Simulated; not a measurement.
A free-standing buckled honeycomb monolayer of PSb at its r2SCAN geometry, run in a PAW code at 3 levels of theory. All values are calculated for a non-magnetic cell, which may be hypothetical.

The LDA input:
```yaml
crystal:
  lattice:
    - [3.7146189626, 0.0, 0.0]
    - [-1.8573094813, 3.216954387, 0.0]
    - [0.0, 0.0, 26.4897170738]
  atoms:
    - { symbol: P, position: [0.3333333333, 0.6666666667, 0.319561767] }
    - { symbol: Sb, position: [0.6666666667, 0.3333333333, 0.3729657706] }
  periodic: [true, true, false]
kpoints:
  mp_grid: { grid: [12, 12, 1] }
  band_path:
    path:
      - [0.0, 0.0, 0.0]
      - [0.5, 0.0, 0.0]
      - [0.3333333333, 0.3333333333, 0.0]
      - [0.0, 0.3333333333, 0.0]
      - [0.3, 0.0, 0.0]
    npoints: 1
hamiltonian:
  xc: lda
scf:
  occupations: { method: fixed }
  n_extra_bands: 4
output:
  forces: true
  stress: true
  eigenvalues: true
```

Main results, then, where recorded, the levels near the gap in eV from the Fermi energy (columns number the bands from 0), one row a point of the path (Γ, M, K, Γ–M (0.67), Γ–M (0.60)):
```
Crystal: 2 atoms, lattice volume = 316.546 Å³
Symmetry: 6 space group operations
Space group: P3m1 (ITA 156)
```
```
Basis set: ecut = 420 eV, 6197 PW (Γ)
Bands: 14, of which v1, the nominal top of the filled ones, is band 10 counted from 1 (9 counted from 0)
k-points: 19 of 144 (time reversal used)
Free energy (F): -7061.212045 eV
Fermi energy:    -5.848657 eV
--- Forces (eV/Å), atoms counted from 1 ---
  atom   1  P       0.00000      0.00000      0.07794
  atom   2  Sb      0.00000      0.00000    -0.07767
--- 2D stress c σ (N/m, compression-positive) ---
       -1.192472       0.000000       0.000000
        0.000000      -1.192472       0.000000
        0.000000       0.000000       0.000000
  P = ½ c Tr σ = -1.1925 N/m
```
```tsv
band_5	band_6	band_7	band_8	band_9	band_10	band_11	band_12
-12.349	-6.114	-0.291	0.000	0.000	2.254	3.686	3.686
-9.947	-8.004	-2.920	-1.710	-1.202	1.890	3.246	4.581
-9.138	-8.457	-4.091	-1.736	-1.415	1.963	4.156	5.006
-10.969	-6.748	-3.270	-1.394	-0.394	1.689	3.786	4.616
-11.217	-6.473	-3.218	-1.262	-0.235	1.714	3.990	4.603
```

The LDA gap is indirect, 1.69 eV (Γ to Γ–M (0.67 of the way from Γ)), below the direct gap of 1.95 eV at Γ–M (0.60 of the way from Γ).

**Question.** Another run on the same cell gave
```
Basis set: ecut = 500 eV, 8077 PW (Γ)
Bands: 14, of which v1, the nominal top of the filled ones, is band 10 counted from 1 (9 counted from 0)
k-points: 19 of 144 (time reversal used)
Free energy (F): -7257.982387 eV
Fermi energy:    -5.904893 eV
--- Forces (eV/Å), atoms counted from 1 ---
  atom   1  P       0.00000      0.00000    -0.00088
  atom   2  Sb      0.00000      0.00000      0.00091
--- 2D stress c σ (N/m, compression-positive) ---
        0.000319       0.000000       0.000000
        0.000000       0.000319       0.000000
        0.000000       0.000000       0.000000
  P = ½ c Tr σ = 0.0003 N/m
```
```tsv
band_5	band_6	band_7	band_8	band_9	band_10	band_11	band_12
-12.843	-6.230	-0.240	0.000	0.000	2.862	3.998	3.998
-10.345	-8.188	-2.971	-1.790	-1.187	2.261	3.643	4.953
-9.572	-8.582	-4.199	-1.784	-1.435	2.291	4.607	5.508
-11.398	-6.872	-3.356	-1.459	-0.374	2.072	4.249	4.989
-11.656	-6.582	-3.306	-1.319	-0.218	2.107	4.472	4.975
```
Which level of theory and mesh gave it?

**Answer.** It is r2SCAN, on 12×12×1; the blocks that differ from the first input, but for the band path:
```yaml
hamiltonian:
  xc: r2scan
```
With r2SCAN the valence top lies at Γ and the conduction bottom at Γ–M (0.67 of the way from Γ), 2.07 eV higher; the smallest vertical gap, at Γ–M (0.60 of the way from Γ), is 2.33 eV. The mean stress is close to zero (0.00 N/m).

HSE06. Against the first input these blocks differ (the band path and keys that only write files left aside):
```yaml
kpoints:
  mp_grid: { grid: [6, 6, 1] }
hamiltonian:
  xc: hse06
```

```
Basis set: ecut = 420 eV, 6197 PW (Γ)
Bands: 14, of which v1, the nominal top of the filled ones, is band 10 counted from 1 (9 counted from 0)
k-points: 7 of 36 (time reversal used)
Exchange kernel: α = 0.2500, screened, ω = 0.2079 Å⁻¹, Wigner–Seitz truncation, v(0) = 1046.4976 eV·Å³, q-mesh 6×6×1
hybrid outer 1: dexx = +5.036e-3 eV, tail = 2.97e-5 eV
hybrid outer 2: dexx = +3.461e-7 eV, tail = 8.38e-9 eV, Δε = 1.75e-3 eV, ΔF = 5.71e-3 eV/Å
Free energy (F): -7244.558577 eV
Fermi energy:    -6.097315 eV
--- Forces (eV/Å), atoms counted from 1 ---
  atom   1  P       0.00000      0.00000      0.14841
  atom   2  Sb      0.00000      0.00000    -0.14816
--- 2D stress c σ (N/m, compression-positive) ---
       -0.310375       0.000000       0.000000
        0.000000      -0.310375       0.000000
        0.000000       0.000000       0.000000
  P = ½ c Tr σ = -0.3104 N/m
```
```tsv
band_5	band_6	band_7	band_8	band_9	band_10	band_11	band_12
-13.634	-6.712	-0.309	0.000	0.000	3.192	4.549	4.549
-11.005	-8.718	-3.199	-1.880	-1.281	2.596	4.020	5.523
-10.209	-9.102	-4.457	-1.968	-1.525	2.654	5.032	6.000
-12.113	-7.342	-3.591	-1.528	-0.435	2.404	4.627	5.571
-12.385	-7.042	-3.529	-1.381	-0.275	2.447	4.852	5.560
```

HSE06 gives an indirect gap of 2.40 eV, from Γ to Γ–M (0.67 of the way from Γ); the least direct gap is 2.72 eV at Γ–M (0.60 of the way from Γ). The mean stress, -0.3 N/m, is small, and the program warns that its thresholds are loose for a hybrid's stress.

The hybrids run on coarser meshes, which limits their stresses and small splittings of levels.

Totals of different functionals can't be compared.

No spin-orbit coupling is included; it can move band edges with weight on the heavy atoms by tenths of an eV.

The meshes of the hybrids are coarse, so their gaps aren't converged to the digits shown.
